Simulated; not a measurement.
# LaBi (rocksalt): a single-point run

The task is a single-point run on LaBi (rocksalt). The structure is shown as the input types it.

Computed with an electronic-structure code (Kohn-Sham DFT, with the functional, basis and potentials that each input names (as first typed), unless a step's input says otherwise).

2 further runs of the same task are left out: 2 set aside as unsound or not needed.

## (1) The structure to begin with

The structure is cubic, space group Fm-3m (No. 225). Conventional cell: a = 6.662 Å, b = 6.662 Å, c = 6.662 Å, α = 90.00°, β = 90.00°, γ = 90.00°. Around La (site symmetry m-3m) lie 6 Bi at 3.33 Å. Bi (site symmetry m-3m) has 6 La at 3.33 Å as nearest neighbours.

Structure file:

```
CELL_PARAMETERS angstrom
0.00000 3.33113 3.33113
3.33113 0.00000 3.33113
3.33113 3.33113 0.00000
ATOMIC_POSITIONS crystal
La 0.50000 0.50000 0.50000
Bi 0.00000 0.00000 0.00000
```

## (2) Running it

input.yaml

```yaml
crystal:
  lattice:
    - [0.0, 3.3311292582, 3.3311292582]
    - [3.3311292582, 0.0, 3.3311292582]
    - [3.3311292582, 3.3311292582, 0.0]
  atoms:
    - { symbol: La, position: [0.5, 0.5, 0.5] }
    - { symbol: Bi, position: [0.0, 0.0, 0.0] }
basis:
  ecutwfc: 500
  ecutrho_ratio: 4
kpoints:
  mp_grid: { grid: [10, 10, 10] }
hamiltonian:
  xc: r2scan
  hubbard: { sites: [{ species: La, l: f, u_eff: 40.0 }] }
scf:
  occupations: { method: gaussian, width: 0.05 }
  max_iter: 80
output:
  forces: true
  stress: true
```

On the command line:

```
$ dft run input.yaml --threads 2 --pin off --max-ram 2662MiB --backend cpu --events-out ev --progress --plain --runs-dir out
```

Q: Will this input give a usable result? If not, why, and what should change?

This run ends as converged, with warnings (filled band counts differ across k points). Convergence says nothing about whether the input makes sense.

In the input, hamiltonian.hubbard.sites is [{species: La, l: f, u_eff: 40.0}]. A U of this value distorts the shell's occupations and the levels near the Fermi energy.

To check: delete hamiltonian.hubbard.sites.

One of the runs behind this, the r2SCAN single point (2 atoms in its input), needed 5.3 s of wall time on 2 threads of Arm Neoverse V1, with a peak memory of 0.6 GiB. The host was shared with other jobs. The program was a development build.
